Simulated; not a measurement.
Relaxed sheet of WSe2 (a trial structure of the 1T type):

```
W Se
1.0
     3.24294    0.00000    0.00000
    -1.62147    2.80847    0.00000
     0.00000    0.00000   32.00000
W Se
1 2
Direct
  0.00000 0.00000 0.50000
  0.33333 0.66667 0.55438
  0.66667 0.33333 0.44562
```

Level of theory: DFT PBE+D3(BJ), scalar-relativistic, plane waves, PAW. Cutoff 420 eV; k points 12×12×1 on the computed 3-atom cell (Γ-centred); Gaussian smearing, width 0.10 eV; no spin polarisation. The sheet is isolated along c (Coulomb cut-off).

Atoms relax at each strain; stress is positive in compression. Unstrained: gap none (metal or semimetal), thickness 3.480 Å.

Q: Which strain in the plane gives ΔE (meV/cell) = 26.5, σxx (N/m) = 2.65, σyy (N/m) = 2.65?

A: Biaxial strain of -2 %. Stress that grows in proportion gives ΔE = ½σεA, with A = 9.11 Å² unstrained and both stresses added, so ε is about -1.8 %; positive stress means squeezing. The gap is then none (metal or semimetal).

Spin-orbit coupling is left out, which matters for the bands of heavy elements.

Time and hardware: 6 of the runs behind this (inputs of 3 atoms) took 40 s to 2.3 min of wall time each (median 50 s), on one thread of Arm Neoverse V1 or Intel Xeon at 2.5 GHz (Skylake/Cascade Lake). The hosts were shared with other jobs. The program was a development build.
